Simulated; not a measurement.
Computed with DFT PBE, scalar-relativistic, plane waves, PAW. Settings: cutoff 420 eV, Γ-centred meshes spaced at most about 0.3 Å⁻¹, and about 0.25 Å⁻¹ or finer for metals (2π included), Gaussian smearing. Spin is collinear in cells that carry moments; the others ran without spin or lost their moments.

Formation energies are uncorrected and refer to the elements' standard structures at the same level (N₂ as a molecule).

All energies are static (0 K, no zero-point motion). Larger cells and other orderings weren't all tried, so the list isn't exhaustive.

A search for LaNb₂N₃ gave 5 distinct relaxed structures. Coordination counts N atoms around La and Nb (those within 1.25 times the shortest such distance or 1.15 times the sum of covalent radii; a plus sign parts nearer from farther groups). Cells relaxed within their symmetry can be saddle points.

Problem. Which structure of LaNb₂N₃ came out lowest?

Solution. The one with space group P6/mmm (No. 191), reached from: ErB2Ru3 type (P6/mmm). It has a = 5.654 Å, c = 2.893 Å, 13.4 Å³/atom, no gap on the mesh. La is surrounded by 2 La at 2.89 Å, 12 N at 3.18 Å and 6 Nb at 3.26 Å; Nb is surrounded by 6 N at 2.18 Å, 2 Nb at 2.89 Å, 3 Nb at 3.26 Å and 3 La at 3.26 Å; N is surrounded by 4 Nb at 2.18 Å, 6 N at 2.83–2.89 Å and 4 La at 3.18 Å. Its energy over the elements is −0.56 eV/atom. Whether it is stable depends on the other phases of the system, which aren't compared here. An observed structure of this formula, if there is one, may be missing.

```
La Nb N
1.0
     5.65386    0.00000    0.00000
    -2.82693    4.89638    0.00000
     0.00000    0.00000    2.89347
La Nb N
1 2 3
Direct
  0.00000 0.00000 0.00000
  0.33333 0.66667 0.00000
  0.66667 0.33333 0.00000
  0.50000 0.00000 0.50000
  0.50000 0.50000 0.50000
  0.00000 0.50000 0.50000
```

Problem. How much higher is the Cmmm structure with 15.3 Å³/atom and coordination La 2+4, Nb 4 (reached from: LaAl2Cu3 type (Cmmm))?

Solution. 0.46 eV/atom. It has no gap on its mesh.

Problem. How much higher is the P4/mmm structure with 17.1 Å³/atom and coordination La 4, Nb 1+1 (reached from: random cell)?

Solution. 1.32 eV/atom. It has no gap on its mesh. It has parallel moments up to 0.9 μB.

Some candidate types were left out of the draw beforehand, so a known form may be missing.
